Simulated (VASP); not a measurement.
Write the native input for VASP 6.6.1 that does the following.

```yaml
Task: single point
Functional: HSE(alpha, omega)
Potentials_or_basis: VASP PAW PBE potentials, release 64 (Mo_sv, Se)
Cutoff: 520 eV
k_mesh: 4 × 4 × 4
Occupations: fermi-dirac, width 0.05 eV
Spin: no spin polarisation
Share_of_exact_exchange: 0.2
Grid_for_exact_exchange_PRECFOCK: Fast
Further_INCAR_settings: ALGO = Normal; EDIFF = 1e-06; NBANDS = 20
```

MoSe2:

```
Mo Se
1.0
     0.00000    3.15174    3.15174
     3.15174    0.00000    3.15174
     3.15174    3.15174    0.00000
Mo Se
1 2
Direct
  0.00000 0.00000 0.00000
  0.25000 0.25000 0.25000
  0.75000 0.75000 0.75000
```

Measurements of this composition are mostly on another form, of space group No. 194.

These files were run (other wordings do the same):

POSCAR

```
MoSe2
1.0
    0.0000000000      3.1517408900      3.1517408900
    3.1517408900      0.0000000000      3.1517408900
    3.1517408900      3.1517408900      0.0000000000
Mo Se
1 2
Direct
    0.0000000000      0.0000000000      0.0000000000
    0.2500000000      0.2500000000      0.2500000000
    0.7500000000      0.7500000000      0.7500000000
```

INCAR.step1

```
PREC     = Accurate       # precision mode
ENCUT    = 520            # plane-wave cutoff, eV
EDIFF    = 1E-5           # SCF threshold, eV
ISMEAR   = -1             # smearing method
SIGMA    = 0.05           # smearing width, eV
LREAL    = F              # projectors in reciprocal space
LASPH    = T              # aspherical terms in the spheres
NELM     = 60             # most SCF steps
ALGO     = Normal         # electronic algorithm
ISIF     = 2              # what is computed and relaxed
LWAVE    = T              # write WAVECAR
LCHARG   = F              # write CHGCAR
NBANDS   = 20             # bands
GGA      = PE             # functional
```

INCAR.step2

```
PREC     = Accurate       # precision mode
ENCUT    = 520            # plane-wave cutoff, eV
EDIFF    = 1E-6           # SCF threshold, eV
ISMEAR   = -1             # smearing method
SIGMA    = 0.05           # smearing width, eV
LREAL    = F              # projectors in reciprocal space
LASPH    = T              # aspherical terms in the spheres
NELM     = 60             # most SCF steps
ALGO     = Normal         # electronic algorithm
ISIF     = 2              # what is computed and relaxed
LWAVE    = F              # write WAVECAR
LCHARG   = F              # write CHGCAR
GGA      = PE             # functional
LHFCALC  = T              # exact exchange
HFSCREEN = 0.2            # screening, 1/A
AEXX     = 0.2            # exact-exchange fraction
PRECFOCK = Fast         
NBANDS   = 20             # bands
ISTART   = 1
```

KPOINTS

```
regular mesh
0
Gamma
  4 4 4
```

Potentials or basis: VASP PAW PBE potentials, release 64 (Mo_sv, Se).

The run is started by

```console
$ cat potpaw_PBE.64/Mo_sv/POTCAR potpaw_PBE.64/Se/POTCAR > POTCAR
$ cp INCAR.step1 INCAR
$ mpirun -np 1 vasp_std > vasp.out
$ cp INCAR.step2 INCAR
$ mpirun -np 1 vasp_std > vasp.out
```

Results of the run:

- Pressure: -8.7 GPa
- Band gap on the k mesh: none (metal or under the smearing width)

Caveat: the k mesh is coarse (spacing up to 0.43 Å⁻¹), so the values aren't converged, least of all with exact exchange; the PAW data sets were made with another functional, which shifts forces and pressure a little.

Wall time 8.2 min on 1 thread of Intel(R) Xeon(R) Platinum 8488C (Sapphire Rapids) (shared host), peak memory 0.3 GiB.
